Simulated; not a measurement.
## BiH₂ single point

The input, for the program (plane waves, PAW):

```yaml
crystal:
  lattice:
    - [-1.885849, 1.877853, 2.318783]
    - [1.933857, -1.906108, 2.379604]
    - [1.826064, 1.846323, -2.341317]
  atoms:
    - { symbol: H, position: [0.752756, 0.271875, 0.507722] }
    - { symbol: H, position: [0.278777, 0.771299, 0.514298] }
    - { symbol: Bi, position: [0.016697, 0.013426, 0.01258] }
kpoints:
  mp_grid: { grid: [6, 6, 7], shift: [0.5, 0.5, 0.5] }
magnetization:
  spin_polarized: false
scf:
  occupations: { method: gaussian, width: 0.036 }
  lower_state_search: "off"
  max_iter: 200
hamiltonian:
  pseudopotentials: { kind: paw }
  xc: { exchange: { slater: 0.35, rpw86: 0.65 }, correlation: vwn5 }
basis:
  ecutwfc: 420
  fft_grid_basis: typed
output:
  forces: true
  stress: true
  eigenvalues: true
  bader: true
  populations: true
  elf: true
  write_potential: true
  volumetric_format: npy
  dos:
    e_range: [-12, 8]
    de: 0.05
    projected: { site_lists: { Bi: [Bi], H: [H] } }
checkpoint:
  read: saved_state
```

The run starts from an earlier solution of this cell. 

Output (shortened):

```
SCF iter   1: F=—  Δρ=7.84e-4  dr2=4.26e-5
SCF iter   2: F=—  Δρ=4.09e-4  dr2=1.29e-5
SCF iter   3: F=—  Δρ=3.74e-5  dr2=4.26e-7
SCF iter   4: F=-12438.0455 eV  Δρ=1.33e-5  dr2=3.65e-8
Free energy (F): -12438.0455 eV
Harris-Foulkes:  -12438.0455 eV  (|F-HF|=9.92e-8)
Internal energy: -12438.0452 eV  (E = F + TS)
E sigma→0 (E₀):  -12438.0454 eV
Entropy (-TS):   -0.0003 eV (-0.104 meV/atom)
Fermi energy:    12.7301 eV
--- Forces (eV/Å), atoms counted from 1 ---
  atom   1  H      0.0125     0.1030     0.1132
  atom   2  H     -0.0043    -0.1114    -0.0605
  atom   3  Bi    -0.0082     0.0084    -0.0527
--- Stress (GPa, compression-positive) ---
       25.9063      -0.0432      -0.4519
       -0.0432      28.2440       1.3359
       -0.4519       1.3358      26.5527
  P = ⅓ Tr σ = 26.9010 GPa (269.010 kbar)
--- Bader charges: 3 sites ---
  site symbol  charge [e]  shift [e]
     0      H     -0.4059     0.0000
     1      H     -0.4058     0.0000
     2     Bi      0.8117     0.0000
```

Origin: a cell with some sites substituted, so it need not be a known compound. Caveats: the k mesh is coarse if the cell is a metal; atoms or cell far from equilibrium; forces of this functional can be a tenth off on these datasets.

Time and hardware: the run behind this (3 atoms in its input) needed 28 s on one thread (processor not recorded). The program was a development build.
